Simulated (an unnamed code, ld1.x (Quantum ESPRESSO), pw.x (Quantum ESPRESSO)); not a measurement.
**Sb: does the TM potential hold in the solid?**

- Element: Sb
- Generator: ld1.x (Quantum ESPRESSO) 7.5
- Type: norm-conserving Troullier–Martins (Kleinman–Bylander form)
- Functional: PBE
- Relativity: scalar-relativistic
- Frozen core: [Kr] 4d10
- Valence charge: 5
- Reference configuration: 5s2 5p1 (charge +2)
- Partial waves: 5s (bound): rc 1.68 bohr; 5p (bound): rc 2.04 bohr
- Local potential: the p channel
- Core correction: none

Atomic tests: cutoffs needed: 30 Ry and 55 Ry (the cutoffs (Ry, on a coarse ladder) from which the occupation-weighted sum of valence levels, in a spherical-Bessel basis at the reference potential, stays within 10 and 1 mRy of its value at 400 Ry); ghost test: no extra level below or beside the all-electron valence levels (s, p, d, f tested) (spherical-Bessel basis up to 400 Ry, 20 bohr box); largest excitation error: +274 meV (all-electron minus pseudo) for 5s1 5p0, out of 7 test configurations.

Crystal test: fcc Sb in pw.x 7.5, no spin, 12³ k-points, Fermi–Dirac smearing 0.01 Ry, cutoffs 70/280 Ry. The reference is all-electron LAPW (unnamed code) with the same functional, mesh and smearing; V0 and B0 come from Birch–Murnaghan fits to the pressures at five volumes. Errors are pseudo minus all-electron; Δ is the rms difference of the E(V) curves that follow from these fits, minima aligned, over ±6 % about the mean V0. Mesh and smearing are coarse, so the numbers serve the comparison and aren't converged zero-temperature values; the lattice is a test structure that the element need not adopt.

```csv
V (Å³/atom),P all-electron (GPa),P pseudo (GPa)
26.216,3.31,-7.85
26.906,1.55,-8.66
27.596,-0.00,-9.33
28.286,-1.35,-9.90
28.976,-2.54,-10.38
```

All-electron: a0 = 4.797 Å (V0 = 27.60 Å³/atom), B0 = 57.8 GPa.

Pseudopotential: mean pressure error (GPa): -9.42. The pressure does not cross zero within the volumes sampled, so no fit is given. This is a poor potential for the solid.

Q: At the middle volume, how do free energy and pressure move when the wave cutoff is lowered (ecutrho kept at four times it)?

A:

```csv
cutoff (Ry),shift of F (meV/atom),shift of P (GPa)
32,+47.5,-0.34
42,+38.3,-0.32
56,+5.1,-0.28
```

Input at the middle volume:

```
&control
  calculation='scf', prefix='x', pseudo_dir='./', outdir='./tmp', tstress=.true., disk_io='none'
/
&system
  ibrav=0, nat=1, ntyp=1, ecutwfc=70, ecutrho=280, nbnd=9,
  occupations='smearing', smearing='fd', degauss=0.01
/
&electrons
  conv_thr=1e-09, mixing_beta=0.4, electron_maxstep=70
/
ATOMIC_SPECIES
Sb 1.0 Sb.UPF
CELL_PARAMETERS angstrom
  0.00000000 2.39849443 2.39849443
  2.39849443 0.00000000 2.39849443
  2.39849443 2.39849443 0.00000000
ATOMIC_POSITIONS crystal
Sb 0.0000 0.0000 0.0000
K_POINTS automatic
12 12 12 0 0 0
```

```bash
pw.x < Sb.scf.in > Sb.scf.out
```

Lines of the output:

```
Message from routine setup:
     using ibrav=0 with symmetry is DISCOURAGED, use correct ibrav instead
     lattice parameter (alat)  =       6.4099  a.u.
     unit-cell volume          =     186.2270 (a.u.)^3
     number of electrons       =         5.00
     number of Kohn-Sham states=            9
     kinetic-energy cutoff     =      70.0000  Ry
     charge density cutoff     =     280.0000  Ry
     scf convergence threshold =      1.0E-09
     Exchange-correlation= PBE
     number of k points=    72  Fermi-Dirac smearing, width (Ry)=  0.0100
     iteration #  1     ecut=    70.00 Ry     beta= 0.40
     total energy              =     -11.12067960 Ry
     estimated scf accuracy    <       0.19667123 Ry
     iteration #  2     ecut=    70.00 Ry     beta= 0.40
     total energy              =     -11.09988470 Ry
     estimated scf accuracy    <       0.05921413 Ry
     iteration #  3     ecut=    70.00 Ry     beta= 0.40
     total energy              =     -11.10329501 Ry
     estimated scf accuracy    <       0.00012376 Ry
     iteration #  4     ecut=    70.00 Ry     beta= 0.40
     total energy              =     -11.10332952 Ry
     estimated scf accuracy    <       0.00001006 Ry
     iteration #  5     ecut=    70.00 Ry     beta= 0.40
     total energy              =     -11.10332998 Ry
     estimated scf accuracy    <       0.00000020 Ry
     iteration #  6     ecut=    70.00 Ry     beta= 0.40
     total energy              =     -11.10333000 Ry
     estimated scf accuracy    <          4.6E-09 Ry
     iteration #  7     ecut=    70.00 Ry     beta= 0.40
     the Fermi energy is     7.5217 ev
!    total energy              =     -11.10333000 Ry
     estimated scf accuracy    <          3.0E-10 Ry
     smearing contrib. (-TS)   =      -0.00338598 Ry
     The total energy is F=E-TS. E is the sum of the following terms:
     one-electron contribution =       4.15232879 Ry
     hartree contribution      =       0.15729171 Ry
     xc contribution           =      -2.76515052 Ry
     ewald contribution        =     -12.64441400 Ry
     convergence has been achieved in   7 iterations
          total   stress  (Ry/bohr**3)                   (kbar)     P=      -93.34
     Message from routine punch:
     Nothing written, as per user request (disk_io='none')
```

The run at the middle volume (72 k-points, 7 iterations) took about 13 s on one core of a shared host (Neoverse-V1, 32 threads, 247 GiB, load 13).
